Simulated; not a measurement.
Two free-standing sheets computed with an electronic-structure code: MgF2 (2H monolayer, relaxed with r2SCAN, a = 2.937 Å); SnO2 (2H monolayer, relaxed with r2SCAN, a = 3.062 Å). Levels count from the vacuum; they are Kohn-Sham or hybrid levels of free sheets, without interface dipoles, strain from stacking or quasiparticle shifts. All cells are spin-unpolarised, without nuclear motion, and some may be hypothetical.

```csv
level,MgF2 valence top (eV),MgF2 conduction bottom (eV),SnO2 valence top (eV),SnO2 conduction bottom (eV)
PBE,-9.95,-3.89,-8.41,-7.74
r2SCAN,-10.49,-3.54,-8.86,-7.81
HSE06,-11.65,-3.37,-9.70,-7.72
PBE0,-12.07,-3.02,-10.11,-7.40
```

Work out the band offsets of the pair with HSE06.
Valence offset: -9.70 − (-11.65) = 1.95 eV, with SnO2 on top. Conduction offset: |-3.37 − (-7.72)| = 4.35 eV, with SnO2 lower.

Which type of alignment is that, and where do carriers collect?
Type I: both edges of SnO2 lie inside the gap of MgF2, so electrons and holes collect in SnO2. All levels in the table give this type.

What is the lattice mismatch?
(3.062 − 2.937)/2.937 = +4.3 %, so a stack forms a moiré pattern or strains both layers.

Do the edges of SnO2 straddle the water redox levels at pH 0, −4.44 and −5.67 eV?
The conduction bottom, -7.72 eV, lies 3.28 eV below H⁺/H₂, and the valence top, -9.70 eV, 4.03 eV below O₂/H₂O: no.

Spin-orbit coupling is left out, which matters wherever the heavy atoms make up the band edges.

The meshes of the hybrids are coarse, so their gaps aren't converged to the digits shown.

Time and hardware: 12 timed runs behind this (inputs of 3 atoms) took 5.3 to 83 s of wall time each (median 22 s), on 1 to 2 threads of AMD EPYC 7R13 (Zen 3), plus one NVIDIA H100 GPU for 8 of the runs. Among them: PBE band structure (2 runs), 5.3 to 13 s each on 1 to 2 threads; PBE relaxation (2 runs), 23 to 83 s each on one NVIDIA H100 GPU, with 1 to 2 threads. Each time covers all that its run computed. The hosts were shared with other jobs. The program was a development build.
